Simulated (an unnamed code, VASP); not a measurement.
## One calculation of HfS2, two programs

Contents of INCAR:

```
PREC     = Accurate       # precision mode
ENCUT    = 520            # plane-wave cutoff, eV
EDIFF    = 1E-6           # SCF threshold, eV
ISMEAR   = 0              # smearing method
SIGMA    = 0.04           # smearing width, eV
LREAL    = False          # projectors in reciprocal space
LASPH    = True           # aspherical terms in the spheres
NELM     = 100            # most SCF steps
ALGO     = Fast           # electronic algorithm
ISIF     = 2              # what is computed and relaxed
LWAVE    = False          # write WAVECAR
LCHARG   = True           # write CHGCAR
LDIPOL   = True         
IDIPOL   = 3            
DIPOL    = 0.5 0.5 0.422
GGA      = PE             # functional
IVDW     = 13             # dispersion correction
LELF     = True           # ELF
LVHAR    = True         
LVACPOTAV= True         
NBANDS   = 43             # bands
```

KPOINTS

```
Automatic mesh
0
Gamma
  6 6 1
```

Contents of POSCAR:

```
HfS2
1.0
    0.0000000000      6.2572776122      0.0000000000
   -5.4189613707     -3.1286388061      0.0000000000
    0.0000000000      0.0000000000     21.0800000000
S Hf
6 3
Direct
    0.6666666667      0.6666666667      0.3527400818
    0.3333311579      0.9999959756      0.3528503340
    1.0000004626      0.3333359609      0.3523716457
    0.3327220570      0.3335567635      0.4909010861
    0.9997720473      0.6658306229      0.4909028951
    0.6675047809      1.0006118550      0.4909012337
    0.3327989900      0.6660547306      0.4216517318
   -0.0000744376      0.0005343995      0.4216509827
    0.6672741702      0.3334091275      0.4216513082
```

Input for the unnamed code:

```yaml
crystal:
  lattice:
    - [0.0, 6.2572776122, 0.0]
    - [-5.4189613707, -3.1286388061, 0.0]
    - [0.0, 0.0, 21.08]
  atoms:
    - { symbol: S, position: [0.6666666667, 0.6666666667, 0.3527400818] }
    - { symbol: S, position: [0.3333311579, 0.9999959756, 0.352850334] }
    - { symbol: S, position: [1.0000004626, 0.3333359609, 0.3523716457] }
    - { symbol: Hf, position: [0.33279899, 0.6660547306, 0.4216517318] }
    - { symbol: Hf, position: [-7.44376e-05, 0.0005343995, 0.4216509827] }
    - { symbol: Hf, position: [0.6672741702, 0.3334091275, 0.4216513082] }
    - { symbol: S, position: [0.332722057, 0.3335567635, 0.4909010861] }
    - { symbol: S, position: [0.9997720473, 0.6658306229, 0.4909028951] }
    - { symbol: S, position: [0.6675047809, 1.000611855, 0.4909012337] }
basis:
  ecutwfc: 420
kpoints:
  mp_grid: { grid: [6, 6, 1] }
hamiltonian:
  xc: pbe
  dispersion: d4
  pseudopotentials: { kind: paw, paw: { folder: soft_1 } }
scf:
  occupations: { method: gaussian, width: 0.04 }
  n_extra_bands: 9
  max_iter: 160
output:
  forces: true
  eigenvalues: true
  write_density: true
  write_potential: true
  elf: true
  volumetric_format: npy
efield:
  axis: 3
  dipole_correction: true
```

Alike in both runs: task single point; functional PBE; dispersion D4; k mesh 6 × 6 × 1; occupations gaussian, width 0.04 eV; no spin polarisation.

```csv
,VASP,unnamed code
version,VASP 6.6.1,unnamed code
potentials or method,"VASP PAW PBE potentials, release 64 (S, Hf_pv)","scalar-relativistic, plane waves, PAW"
plane-wave cutoff (eV),520,420
valence electrons in the cell,66,114
```

VASP gave:

- gap on the k mesh at the Fermi level (eV): 1.21
- least direct gap on the mesh (eV): 1.82
- rms of the force components (eV/Å): 0.045

**Question.** Which values does the unnamed code return?

**Answer.** gap on the k mesh at the Fermi level (eV): 1.19; least direct gap on the mesh (eV): 1.81; rms of the force components (eV/Å): 0.029.

The two sets of potentials don't hold the same shells in valence. The unnamed code warned: «structure_snapped_to_symmetry».

Caveats: spin-orbit coupling is left out, which moves the levels of the heavy elements.

Cost of the runs:

- unnamed code: 7.9 s of wall time on 4 threads of an Intel Xeon Platinum 8488C (Sapphire Rapids), started by `dft run input.yaml --threads 4 --pin off --max-ram 10240MiB --backend cpu --events-out ev --progress --plain --runs-dir out`.

Each time is that of a single run on a host shared with other jobs, which can slow it. A run may also have computed things that aren't shown. The unnamed code was a development build. These times show the scale of the cost.
